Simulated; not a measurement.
Input for the program (plane-wave DFT, PAW):

```yaml
crystal:
  lattice:
    - [2.9441350279, 0.0, 0.0]
    - [-1.4720675139, 2.5496957264, 0.0]
    - [0.0, 0.0, 30.0]
  atoms:
    - { symbol: Ta, position: [0.3333333333, 0.6666666667, 0.5405977403] }
    - { symbol: Ta, position: [0.6666666667, 0.3333333333, 0.4594022597] }
    - { symbol: C, position: [0.0, 0.0, 0.5] }
  periodic: [true, true, false]
basis:
  ecutwfc: 420
kpoints:
  mp_grid: { grid: [15, 15, 1] }
  band_path:
    path:
      - [0, 0, 0]
      - [0.5, 0, 0]
      - [0.333333333333, 0.333333333333, 0]
      - [0, 0, 0]
    npoints: 8
hamiltonian:
  xc: pbe
  dispersion: d3bj
scf:
  occupations: { method: gaussian, width: 0.1 }
output:
  forces: true
  stress: true
  eigenvalues: true
relax:
  adjacent_minimum: "off"
  f_tol: 0.01
  max_steps: 40
```

It can be run as
```bash
dft run input.yaml --threads 1 --pin off --backend cpu --events-out ev --progress --plain --runs-dir out  # memory cap (--max-ram) not shown
```

Computed with an electronic-structure code, DFT PBE+D3(BJ), scalar-relativistic, plane waves, PAW.

From the run's log, abridged (iterations and final results):

```
SCF iter   1: F=—  HF=-20114.951435 eV  |F-HF|=—  |Δ(HF+E_count)|=         —  Δρ=5.69e-3  dr2=5.85e-2  ethr=1.77e-3  ⟨swp⟩=11.9  Hψ=4405  notcnv=0
SCF iter   2: F=—  HF=-20114.940459 eV  |F-HF|=—  |Δ(HF+E_count)|=   1.10e-2  Δρ=2.37e-3  dr2=1.15e-2  ethr=1.95e-4  ⟨swp⟩=3.2  Hψ=1334  notcnv=0
SCF iter   3: F=—  HF=-20114.940059 eV  |F-HF|=—  |Δ(HF+E_count)|=   4.00e-4  Δρ=8.23e-4  dr2=1.42e-3  ethr=3.84e-5  ⟨swp⟩=3.3  Hψ=972  notcnv=0
SCF iter   4: F=—  HF=-20114.940166 eV  |F-HF|=—  |Δ(HF+E_count)|=   1.07e-4  Δρ=2.45e-4  dr2=1.14e-4  ethr=4.75e-6  ⟨swp⟩=3.8  Hψ=1074  notcnv=0
SCF iter   5: F=—  HF=-20114.940211 eV  |F-HF|=—  |Δ(HF+E_count)|=   4.52e-5  Δρ=5.55e-5  dr2=5.94e-6  ethr=3.79e-7  ⟨swp⟩=3.3  Hψ=1095  notcnv=0
SCF iter   6: F=-20114.940214 eV  HF=-20114.940214 eV  |F-HF|=1.07e-7  |Δ(HF+E_count)|=   2.67e-6  Δρ=1.26e-5  dr2=7.23e-7  ethr=8.33e-9  ⟨swp⟩=14.7  Hψ=3812  notcnv=0
SCF 1 converged in 6 iterations: F = -20114.940214 eV  dr2 = 7.23e-7
relax step   1: F+E_penalty+E_count = -20114.94021365 eV  Δ(F+E_penalty+E_count) = +0.000e0 eV  max|allowed force component| = 1.237e0 eV/Å  Δτ_max = 0.0000 Å  (6 SCF iters, dr2 threshold 2.50e-6 eV, accepted)
Initial density: handed on by an earlier stage of this run
Initial wavefunctions: those handed on with the density
SCF iter   1: F=—  HF=-20115.011193 eV  |F-HF|=—  |Δ(HF+E_count)|=         —  Δρ=5.02e-3  dr2=1.71e-1  ethr=6.25e-4  ⟨swp⟩=2.4  Hψ=2637  notcnv=0
SCF iter   2: F=—  HF=-20114.991931 eV  |F-HF|=—  |Δ(HF+E_count)|=   1.93e-2  Δρ=3.29e-3  dr2=6.64e-2  ethr=5.71e-4  ⟨swp⟩=4.6  Hψ=1484  notcnv=0
SCF iter   3: F=—  HF=-20114.981018 eV  |F-HF|=—  |Δ(HF+E_count)|=   1.09e-2  Δρ=6.00e-4  dr2=2.20e-3  ethr=2.21e-4  ⟨swp⟩=3.4  Hψ=1328  notcnv=0
SCF iter   4: F=—  HF=-20114.980937 eV  |F-HF|=—  |Δ(HF+E_count)|=   8.06e-5  Δρ=1.96e-4  dr2=6.48e-5  ethr=3.19e-7  ⟨swp⟩=15.3  Hψ=4840  notcnv=0
SCF iter   5: F=-20114.981025 eV  HF=-20114.981018 eV  |F-HF|=7.45e-6  |Δ(HF+E_count)|=   8.10e-5  Δρ=5.57e-5  dr2=5.55e-6  ethr=2.16e-7  ⟨swp⟩=10.9  Hψ=2865  notcnv=0
SCF 2 converged in 5 iterations: F = -20114.981025 eV  dr2 = 5.55e-6
relax step   2: F+E_penalty+E_count = -20114.98102542 eV  Δ(F+E_penalty+E_count) = -4.081e-2 eV  max|allowed force component| = 5.069e-1 eV/Å  Δτ_max = 0.0637 Å  (5 SCF iters, dr2 threshold 9.56e-5 eV, accepted)
SCF iter   1: F=—  HF=-20114.994992 eV  |F-HF|=—  |Δ(HF+E_count)|=         —  Δρ=1.62e-3  dr2=1.72e-2  ethr=5.54e-4  ⟨swp⟩=2.5  Hψ=1204  notcnv=0
SCF iter   2: F=—  HF=-20114.992756 eV  |F-HF|=—  |Δ(HF+E_count)|=   2.24e-3  Δρ=1.11e-3  dr2=7.25e-3  ethr=5.72e-5  ⟨swp⟩=4.4  Hψ=1529  notcnv=0
SCF iter   3: F=—  HF=-20114.991661 eV  |F-HF|=—  |Δ(HF+E_count)|=   1.09e-3  Δρ=1.41e-4  dr2=7.57e-5  ethr=2.42e-5  ⟨swp⟩=3.7  Hψ=1066  notcnv=0
SCF iter   4: F=-20114.991709 eV  HF=-20114.991708 eV  |F-HF|=4.37e-7  |Δ(HF+E_count)|=   4.73e-5  Δρ=5.82e-5  dr2=8.54e-6  ethr=5.35e-8  ⟨swp⟩=17.4  Hψ=4311  notcnv=0
SCF 3 converged in 4 iterations: F = -20114.991709 eV  dr2 = 8.54e-6
relax step   3: F+E_penalty+E_count = -20114.99170891 eV  Δ(F+E_penalty+E_count) = -1.068e-2 eV  max|allowed force component| = 2.462e-2 eV/Å  Δτ_max = 0.0199 Å  (4 SCF iters, dr2 threshold 1.61e-5 eV, accepted)
SCF iter   1: F=—  HF=-20114.991709 eV  |F-HF|=—  |Δ(HF+E_count)|=         —  Δρ=5.82e-5  dr2=8.55e-6  ethr=2.85e-8  ⟨swp⟩=1.0  Hψ=1674  notcnv=0
SCF iter   2: F=—  HF=-20114.991714 eV  |F-HF|=—  |Δ(HF+E_count)|=   4.72e-6  Δρ=3.15e-5  dr2=4.19e-6  ethr=2.85e-8  ⟨swp⟩=3.1  Hψ=1042  notcnv=0
SCF iter   3: F=—  HF=-20114.991713 eV  |F-HF|=—  |Δ(HF+E_count)|=   4.56e-7  Δρ=1.09e-5  dr2=5.00e-7  ethr=1.40e-8  ⟨swp⟩=3.0  Hψ=1037  notcnv=0
SCF iter   4: F=-20114.991714 eV  HF=-20114.991714 eV  |F-HF|=7.12e-8  |Δ(HF+E_count)|=   5.47e-7  Δρ=4.15e-6  dr2=2.35e-8  ethr=3.33e-10  ⟨swp⟩=9.2  Hψ=3718  notcnv=0
SCF 4 converged in 4 iterations: F = -20114.991714 eV  dr2 = 2.35e-8
relax step   4: F+E_penalty+E_count = -20114.99171375 eV  Δ(F+E_penalty+E_count) = -4.835e-6 eV  max|allowed force component| = 2.265e-2 eV/Å  Δτ_max = 0.0000 Å  (4 SCF iters, accepted)
SCF iter   1: F=—  HF=-20114.991635 eV  |F-HF|=—  |Δ(HF+E_count)|=         —  Δρ=8.68e-5  dr2=5.06e-5  ethr=1.56e-6  ⟨swp⟩=2.1  Hψ=1071  notcnv=0
SCF iter   2: F=—  HF=-20114.991735 eV  |F-HF|=—  |Δ(HF+E_count)|=   9.96e-5  Δρ=6.34e-5  dr2=2.50e-5  ethr=1.69e-7  ⟨swp⟩=4.6  Hψ=1461  notcnv=0
SCF iter   3: F=—  HF=-20114.991733 eV  |F-HF|=—  |Δ(HF+E_count)|=   1.99e-6  Δρ=9.09e-6  dr2=3.22e-7  ethr=8.33e-8  ⟨swp⟩=3.8  Hψ=1086  notcnv=0
SCF iter   4: F=-20114.991733 eV  HF=-20114.991733 eV  |F-HF|=6.94e-8  |Δ(HF+E_count)|=   2.13e-7  Δρ=3.07e-6  dr2=1.97e-8  ethr=3.33e-10  ⟨swp⟩=12.9  Hψ=3625  notcnv=0
SCF 5 converged in 4 iterations: F = -20114.991733 eV  dr2 = 1.97e-8
relax step   5: F+E_penalty+E_count = -20114.99173279 eV  Δ(F+E_penalty+E_count) = -1.905e-5 eV  max|allowed force component| = 4.211e-3 eV/Å  Δτ_max = 0.0010 Å  (4 SCF iters, accepted)
SCF converged after 4 iterations
Free energy (F): -20114.991733 eV
Harris-Foulkes:  -20114.991733 eV  (|F-HF|=6.94e-8)
Internal energy: -20114.977602 eV  (E = F + TS)
E sigma→0 (E₀):  -20114.984667 eV
Entropy (-TS):   -0.014131 eV (-4.710 meV/atom)
Fermi energy:    -4.897265 eV
--- Per-component energies (eV) ---
  E_band       = -900.784911
  E_kinetic    = 827.479425
  E_local      = -66650.114706  (includes V_loc(G=0)·N_el)
  E_nonlocal   = 57.410896
  E_hartree    = 32783.939652
  E_xc         = -486.536164
  E_vxc        = -469.634331  (∫ρ·V_xc dr)
  E_paw        = -16893.352914  (= ΣΔE_a)
  E_vpaw       = -233.790094  (= ΣTr[D̂ρ^β])
  E_aug_tail   = 0.000293  (compensation charges beyond the density's cutoff)
  E_ewald      = 30247.127256
  E_disp       = -0.931340  (pairwise vdW)
  E_smearing   = -0.014131  (= −TS)
--- Forces (eV/Å), atoms counted from 1 ---
  atom   1  Ta     0.00000000     0.00000000     0.00421145
  atom   2  Ta     0.00000000     0.00000000    -0.00421145
  atom   3  C      0.00000000     0.00000000     0.00000000
--- 2D stress c σ (N/m, compression-positive) ---
       14.818598       0.000000       0.000000
        0.000000      14.818598       0.000000
        0.000000       0.000000       0.000000
  P = ½ c Tr σ = 14.8186 N/m
--- Band table (eV; the first three rows and the last of 27) ---
  k-point 0: bands = ["-72.9547", "-72.9145", "-40.0766", "-39.4966", "-39.0166", "-39.0166", "-38.9711", "-38.9711", "-18.3914", "-12.8261", "-8.9070", "-8.9070", "-7.4927", "-5.8377", "-5.6992", "-4.8828", "-4.8828", "-2.7445", "-2.7445"]
  k-point 1: bands = ["-72.9512", "-72.9117", "-40.0661", "-39.4959", "-39.0614", "-39.0297", "-39.0121", "-38.9776", "-18.3099", "-12.6666", "-9.1698", "-8.8826", "-7.4005", "-5.9236", "-5.5527", "-5.1612", "-4.7380", "-3.1225", "-2.9176"]
  k-point 2: bands = ["-72.9411", "-72.9039", "-40.0367", "-39.4961", "-39.1841", "-39.1262", "-39.0650", "-38.9978", "-18.0860", "-12.2241", "-9.7567", "-8.8338", "-7.2356", "-6.1453", "-5.7893", "-5.1951", "-4.3207", "-3.4483", "-3.0601"]
  k-point 26: bands = ["-72.8520", "-72.8520", "-39.7932", "-39.7735", "-39.7735", "-39.6070", "-39.4628", "-39.4628", "-16.5797", "-11.1334", "-11.1334", "-9.5686", "-5.9129", "-5.7780", "-5.7780", "-4.8040", "-1.9734", "-1.9734", "-1.3674"]
--- Relaxed structure (5 steps of the walk, 5 accepted, 0 SCFs on fresh bases) ---
  F+E_penalty+E_count = -20114.99173279 eV   max|allowed force component| = 4.211e-3 eV/Å
  cell:  # Å, volume = 225.1995 Å³
    - [2.94413502, 0.0, 0.0]
    - [-1.47206751, 2.54969572, 0.0]
    - [0.0, 0.0, 30.0]
  atoms:
    - { symbol: Ta, position: [0.33333333, 0.66666666, 0.54202546] }
    - { symbol: Ta, position: [0.66666666, 0.33333333, 0.45797453] }
    - { symbol: C, position: [0.0, 0.0, 0.50000000] }
```

The relaxation met its thresholds.

Spin–orbit coupling is left out, which can shift energies with elements as heavy as these.

The PBE+D3(BJ) relaxation behind this (3 atoms in its input) took 39 s (wall time) on one thread (processor not recorded). The program was a development build.
